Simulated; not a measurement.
Theory: DFT PBE, scalar-relativistic, plane waves, PAW. All cells share a 420 eV cutoff and Γ-centred k meshes spaced about 0.3 Å⁻¹ or finer (0.25 for metals, 2π included). No spin polarisation.

Temperature and zero-point effects are left out.

Two relaxed structures of Zn2SnN:

A.

```
CELL_PARAMETERS angstrom
3.34491 0.00000 0.00000
-1.67245 2.89677 0.00000
0.00000 0.00000 7.87954
ATOMIC_POSITIONS crystal
Zn 0.00000 0.00000 0.62651
Zn 0.00000 0.00000 0.29142
Sn 0.66667 0.33333 0.95413
N 0.66667 0.33333 0.68495
```

B.

```
CELL_PARAMETERS angstrom
3.33066 0.00000 0.00000
-1.66533 2.88443 0.00000
0.00000 0.00000 7.61234
ATOMIC_POSITIONS crystal
Zn 0.66667 0.33333 0.24360
Zn 0.00000 0.00000 0.54524
Sn 0.00000 0.00000 0.95042
N 0.66667 0.33333 0.49715
```

**Question.** Which placement of the atoms is lower in energy, and by how much?

**Answer.** B is lower, by 76 meV/atom. The two share one framework of sites and differ in which element sits where. A has space group P3m1 (No. 156), 19.1 Å³/atom and no gap on its mesh; B has space group P3m1 (No. 156), 18.3 Å³/atom and no gap. Counting Sn or Zn atoms around N (for each partner element, those within 1.25 times its shortest distance or 1.15 times the sum of covalent radii, where it is the nearest in units of that sum or under 1.3), A and B both have N 4. The denser one is the lower, and pressure would at first widen the difference. Even the lower one lies +0.22 eV/atom against the reference forms of the elements (uncorrected), so neither is stable at this level. In A, around Zn on its first site lie 3 N at 1.99 Å and 1 Zn at 2.64 Å; around Sn lies 1 N at 2.12 Å; N has 3 Zn at 1.99 Å and 1 Sn at 2.12 Å; 1 more site not described. In B, Zn on its first site has 1 N at 1.93 Å and 3 Sn at 2.95 Å; Sn is surrounded by 4 Zn at 2.95–3.08 Å and 6 Sn at 3.33 Å; N has 4 Zn at 1.93–1.96 Å; 1 more site not described. Both come from invented guesses. The lowest form computed isn't among them: it has space group P-4m2 (No. 115), 18.6 Å³/atom and lies 27 meV/atom below the best shown.

In P3m1 at 19.1 Å³/atom, P3m1 at 18.3 Å³/atom an odd number of electrons in the primitive cell allows no gap without spin; a larger cell or a magnetic state could open one.

Wall times, where recorded: PBE cell relaxation (12 runs, 4 to 8 atoms), 24 s to 2.6 min each on one thread; PBE phonon run, 4.2 min on 3 threads. They ran on Arm Neoverse V1. Launch command of the longest: `dft run input.yaml --threads 3 --pin off --max-ram 7680MiB --backend cpu --events-out ev --progress --plain --runs-dir out`. This isn't a like-for-like benchmark. The hosts were shared, and the program was a development build.
